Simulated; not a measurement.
What a change of settings does to a run on VN

The cell was built from the zincblende type and relaxed in the same program, and has space group F-43m; it needn't be a known or the stable phase.

First run: DFT, PBE, all-electron LAPW, scalar-relativistic.

Command: `dft run input.yaml --threads 1 --pin off --max-ram 3072MiB --backend cpu --events-out ev --progress --plain --runs-dir out` The run took 83 s on 1 thread of Arm Neoverse V1, with other jobs on the host.

```yaml
crystal:
  lattice:
    - [0.0, 2.2214537361, 2.2214537361]
    - [2.2214537361, 0.0, 2.2214537361]
    - [2.2214537361, 2.2214537361, 0.0]
  atoms:
    - { symbol: V, position: [0.0, 0.0, 0.0], spin: 1.5 }
    - { symbol: "N", position: [0.25, 0.25, 0.25] }
magnetization:
  spin_polarized: true
kpoints:
  mp_grid: { grid: [13, 13, 13] }
  band_path:
    path:
      - [0.0, 0.0, 0.0]
      - [-0.5, -0.5, 0.0]
      - [-0.375, -0.375, 0.25]
      - [-0.375, 0.0, 0.375]
      - [0.0, 0.0, 0.0]
      - [0.0, 0.0, 0.5]
      - [-0.5, -0.25, 0.25]
      - [-0.5, -0.5, 0.0]
    npoints: 14
scf:
  occupations: { method: fermi_dirac, width: 0.03 }
hamiltonian:
  xc: pbe
  pseudopotentials: { kind: all_electron, lapw: { basis_error: 0.001 } }
output:
  forces: true
  stress: true
  eigenvalues: true
  populations: true
  dos: { projected: true, de: 0.2, e_range: [-14, 8] }
```

Result: converged; pressure -0.01 GPa; moment 0.77 μB; 11 SCF iterations.

A second input differs as follows:

```diff
@@ -24,4 +24,5 @@
 scf:
   occupations: { method: fermi_dirac, width: 0.03 }
+  max_iter: 80
 hamiltonian:
   xc: pbe
@@ -32,4 +33,4 @@
   eigenvalues: true
   populations: true
-  dos: { projected: true, de: 0.2, e_range: [-14, 8] }
+ecutwfc: 0.3
```

What is wrong with it, and what does the program do?

The fault is a keyword of another program. The run refused before any iteration. The log ends:
```
Error: YAML parse error: error: line 35 column 1: unknown field `ecutwfc`, expected one of crystal, accuracy, basis, kpoints, hamiltonian, magnetization, projection, total_charge, correlation, batch, efield, external_charges, scf, relax, neb, saddle, md, ramp, phonons, dielectric, real_time, elastic, magnetic_configurations, gw, evaluate, workflow, output, checkpoint, execution
  --> <input>:35:1
   |
33 |   eigenvalues: true
34 |   populations: true
35 | ecutwfc: 0.3
   | ^ unknown field `ecutwfc`, expected one of crystal, accuracy, basis, kpoints, hamiltonian, magnetization, projection, total_charge, correlation, batch, efield, external_charges, scf, relax, neb, saddle, md, ramp, phonons, dielectric, real_time, elastic, magnetic_configurations, gw, evaluate, workflow, output, checkpoint, execution
```
